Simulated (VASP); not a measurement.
# AlFe in VASP: relaxation of the atoms with PBE

Aim: the relaxation of the atoms of AlFe with PBE.

Program: VASP 6.6.1. These are calculated values, not measurements. Logs are shortened: lines on timing, memory, paths and dates and some standing lists are left out, and cuts for length are marked.

## Step 1: Starting point

The cell holds a slab with vacuum, 4 atoms: a = 2.868 Å, b = 4.056 Å, c = 16.028 Å, α = 90.00°, β = 90.00°, γ = 90.00°.

The cell was built by a generator and needn't be a form met in nature.

## Step 2: Relaxation of the atoms, PBE

File INCAR:

```
ALGO = Normal
DIPOL = 0.5 0.5 0.500
EDIFF = 1E-6
EDIFFG = -0.01
ENCUT = 520
GGA = PE
IBRION = 2
IDIPOL = 3
ISIF = 2
ISMEAR = 1
KPAR = 2
LASPH = True
LCHARG = False
LDIPOL = True
LREAL = False
LWAVE = False
NELM = 120
NSW = 90
PREC = Accurate
SIGMA = 0.1
```

File KPOINTS:

```
k-points
0
Gamma
  13 10 1
```

File POSCAR:

```
AlFe
1.0
    2.8682400000      0.0000000000      0.0000000000
    0.0000000000      4.0563038900      0.0000000000
    0.0000000000      0.0000000000     16.0281688600
Fe Al
2 2
Direct
    0.0000000000      0.0000000000      0.4367311100
    0.0000000000      0.5000000000      0.5632688900
    0.5000000000      0.5000000000      0.4367311100
    0.5000000000      0.0000000000      0.5632688900
```

Potentials or basis: VASP PAW PBE potentials, release 64 (Fe, Al).

On the command line:

```sh
> cat potpaw_PBE.64/Fe/POTCAR potpaw_PBE.64/Al/POTCAR > POTCAR
> mpirun -np 2 vasp_std > vasp.out
```

OUTCAR:

```text
EDIFF = 1E-6
   EDIFFG = -0.01
   ENCUT = 520
   GGA = PE
   IBRION = 2
   ISIF = 2
   ISMEAR = 1
   LASPH = True
   LREAL = False
   NELM = 120
   NSW = 90
   PREC = Accurate

 ion  position               nearest neighbor table
   1  0.000  0.000  0.437-   3 2.48   3 2.48   3 2.48   3 2.48   4 2.48   4 2.48   2 2.87   2 2.87

   2  0.000  0.500  0.563-   4 2.48   4 2.48   4 2.48   4 2.48   3 2.48   3 2.48   1 2.87   1 2.87

   3  0.500  0.500  0.437-   1 2.48   1 2.48   1 2.48   1 2.48   2 2.48   2 2.48   4 2.87   4 2.87

   4  0.500  0.000  0.563-   2 2.48   2 2.48   2 2.48   2 2.48   1 2.48   1 2.48   3 2.87   3 2.87

  LATTYP: Found a simple orthorhombic cell.
 ALAT       =     2.8682400000
 B/A-ratio  =     1.4142135560
 C/A-ratio  =     5.5881547081

  Lattice vectors:

 A1 = (   2.8682400000,   0.0000000000,   0.0000000000)
 A2 = (   0.0000000000,   4.0563038900,   0.0000000000)
 A3 = (   0.0000000000,   0.0000000000,  16.0281688600)

Analysis of symmetry for initial positions (statically):
=====================================================================
 Subroutine PRICEL returns:
 Original cell was already a primitive cell.

 Routine SETGRP: Setting up the symmetry group for a
 simple orthorhombic supercell.

 Subroutine GETGRP returns: Found  8 space group operations
 (whereof  4 operations were pure point group operations)
 out of a pool of  8 trial point group operations.

The static configuration has the point symmetry C_2v.
 The point group associated with its full space group is D_2h.

Analysis of symmetry for dynamics (positions and initial velocities):
=====================================================================
 Subroutine PRICEL returns:
 Original cell was already a primitive cell.

 Routine SETGRP: Setting up the symmetry group for a
 simple orthorhombic supercell.

 Subroutine GETGRP returns: Found  8 space group operations
 (whereof  4 operations were pure point group operations)
 out of a pool of  8 trial point group operations.

The dynamic configuration has the point symmetry C_2v.
 The point group associated with its full space group is D_2h.

 Subroutine INISYM returns: Found  8 space group operations
 (whereof  4 operations are pure point group operations),
 and found     1 'primitive' translations

----------------------------------------------------------------------------------------

                                     Primitive cell

  volume of cell :     186.4790
[... 141 lines left out ...]
  ext. energy  EPLUGINS =         0.00000000
  ---------------------------------------------------
  free energy    TOTEN  =       -21.65814600 eV

  energy without entropy =      -21.65490464  energy(sigma->0) =      -21.65706554

------------------------ aborting loop because EDIFF is reached ----------------------------------------

  FORCE on cell =-STRESS in cart. coord.  units (eV):
  Direction    XX          YY          ZZ          XY          YZ          ZX
  --------------------------------------------------------------------------------------
  -------------------------------------------------------------------------------------
  Total       -4.0797660     -3.0576195     -0.0823040      0.0000000      0.0000000      0.0000000
  in kB      -35.0522542    -26.2702462     -0.7071335      0.0000000      0.0000000      0.0000000
  external PRESSURE =     -20.6765446 kB  Pullay stress =       0.0000000 kB
[... 95 lines left out ...]
  FREE ENERGIE OF THE ION-ELECTRON SYSTEM (eV)
  ---------------------------------------------------
  free  energy   TOTEN  =       -21.6775358290 eV

  energy  without entropy=      -21.6743338800  energy(sigma->0) =      -21.67646851

[... ionic steps 4 to 13 ...]

--------------------------------------- Ionic step       14  -------------------------------------------

 number of electron      22.0000001 magnetization

------------------------ aborting loop because EDIFF is reached ----------------------------------------
[... 71 lines left out ...]
--------------------------------------- Ionic step       16  -------------------------------------------

 number of electron      22.0000001 magnetization

 dipolmoment           0.000000      0.000000     -0.000000 electrons x Angstroem

 Free energy of the ion-electron system (eV)
  ---------------------------------------------------
  ext. energy  EPLUGINS =         0.00000000
  ---------------------------------------------------
  free energy    TOTEN  =       -21.96011319 eV

  energy without entropy =      -21.95937415  energy(sigma->0) =      -21.95986685

 E-fermi :  -1.0912     XC(G=0):  -4.5060

 val. band max:       -1.0983940984   @ k =   0.0769   0.2000   0.0000
 cond. band min:      -1.0897984181   @ k =   0.1538   0.3000   0.0000
 fundamental gap:      0.0085956803
 Fermi energy:        -1.0912138060

 k-point     1 :       0.0000    0.0000    0.0000
  band No.  band energies     occupation
      1      -9.8000      2.00000
      2      -7.2505      2.00000
      3      -3.5480      2.00000
      4      -3.5359      2.00000
      5      -3.0092      2.00000
      6      -2.6624      2.00000
      7      -2.3671      2.00000
      8      -2.2096      2.00000
      9      -1.9857      2.00000
     10      -1.5188      2.00000
     11      -1.2827      2.02087
     12      -1.1751      1.99862
     13      -0.8930     -0.01693
     14      -0.6857     -0.00000
[... 401 lines left out ...]
      2      -6.6181      2.00000
      3      -4.5977      2.00000
      4      -3.7537      2.00000
      5      -2.9468      2.00000
      6      -2.8165      2.00000
      7      -2.3845      2.00000
      8      -2.3597      2.00000
      9      -1.9690      2.00000
     10      -1.5592      2.00000
     11      -1.1762      2.00326
     12      -1.0898      0.97605
     13      -0.9341     -0.04884
     14      -0.5376     -0.00000
     15       0.7705     -0.00000

 [... further k-points ...]

------------------------ aborting loop because EDIFF is reached ----------------------------------------

 vacuum level on the upper side and lower side of the slab       (xc-potential included)        -0.202        -0.202

  FORCE on cell =-STRESS in cart. coord.  units (eV):
  Direction    XX          YY          ZZ          XY          YZ          ZX
  --------------------------------------------------------------------------------------
  -------------------------------------------------------------------------------------
  Total       -6.3558723     -5.7347788      0.0262156      0.0000000      0.0000000      0.0000000
  in kB      -54.6079488    -49.2716799      0.2252371      0.0000000      0.0000000      0.0000000
  external PRESSURE =     -34.5514639 kB  Pullay stress =       0.0000000 kB
[... 19 lines left out ...]
  FREE ENERGIE OF THE ION-ELECTRON SYSTEM (eV)
  ---------------------------------------------------
  free  energy   TOTEN  =       -21.9601131933 eV

  energy  without entropy=      -21.9593741492  energy(sigma->0) =      -21.95986685

 reached required accuracy - stopping structural energy minimisation

 vacuum level on the upper side and lower side of the slab         3.204         3.204
```

OSZICAR:

```text
N       E                     dE             d eps       ncg     rms          rms(c)
DAV:   1     0.136451826969E+03    0.13645E+03   -0.77766E+03  1260   0.116E+03
DAV:   2    -0.163548722527E+02   -0.15281E+03   -0.14658E+03  1318   0.298E+02
DAV:   3    -0.255568733947E+02   -0.92020E+01   -0.88942E+01  1689   0.831E+01
[... 166 lines left out ...]
       N       E                     dE             d eps       ncg     rms          rms(c)
DAV:   1    -0.219601102860E+02   -0.46326E-04   -0.59185E-03  1260   0.581E-01    0.176E-02
DAV:   2    -0.219601349003E+02   -0.24614E-04   -0.28691E-04  1767   0.244E-01    0.462E-02
DAV:   3    -0.219601136044E+02    0.21296E-04   -0.10638E-04  1892   0.133E-01    0.710E-03
DAV:   4    -0.219601131933E+02    0.41105E-06   -0.25042E-06   996   0.137E-02
  16 F= -.21960113E+02 E0= -.21959867E+02  d E =-.721028E-04
```

Wall time 16 min (2 MPI ranks of Intel Xeon Platinum 8375C at 2.90GHz (Ice Lake), shared host); peak memory 0.36 GiB.

Results:

| Property | Result |
| --- | --- |
| Free energy | -21.9601 eV |
| Energy gained by relaxing | 75.5 meV/atom |
| Ionic steps | 16 |
| Largest force after relaxing | 0.007 eV/Å |
| Band gap on the k mesh | none (metal or under the smearing width) |

Forces in eV/Å, atoms in the order of the input:
```
Fe   0.000  0.000  0.007
Fe   0.000  0.000 -0.007
Al   0.000  0.000 -0.007
Al   0.000  0.000  0.007
```

Step by step:
| step | energy change (eV) | largest force (eV/Å) | pressure (GPa) |
| --- | --- | --- | --- |
| 1 | 0.0000 | 0.1933 | -2.07 |
| 2 | -0.0055 | 0.1592 | -2.07 |
| 3 | -0.0194 | 0.1617 | -2.02 |
| 4 | -0.0478 | 0.2445 | -1.93 |
| 5 | -0.1512 | 0.4326 | -2.02 |
| 6 | -0.2281 | 0.7816 | -2.18 |
| 7 | -0.2563 | 0.4845 | -2.19 |
| 8 | -0.2651 | 0.4614 | -2.21 |
| 9 | -0.2730 | 0.3923 | -2.38 |
| 10 | -0.2809 | 0.4216 | -2.70 |
| 11 | -0.2885 | 0.3333 | -2.86 |
| 12 | -0.3011 | 0.0740 | -3.29 |
| 13 | -0.3019 | 0.0204 | -3.44 |
| 14 | -0.3019 | 0.0166 | -3.45 |
| 15 | -0.3019 | 0.0142 | -3.45 |
| 16 | -0.3020 | 0.0073 | -3.46 |

Final structure:
```
Fe Al
1.0
     2.86824    0.00000    0.00000
     0.00000    4.05630    0.00000
     0.00000    0.00000   16.02817
Fe Al
2 2
Direct
  0.00000 0.00000 0.45809
  0.00000 0.50000 0.54191
  0.50000 0.50000 0.41469
  0.50000 0.00000 0.58531
```

Spin polarisation is off, so any magnetic state and its effect on volume and gap are missing.
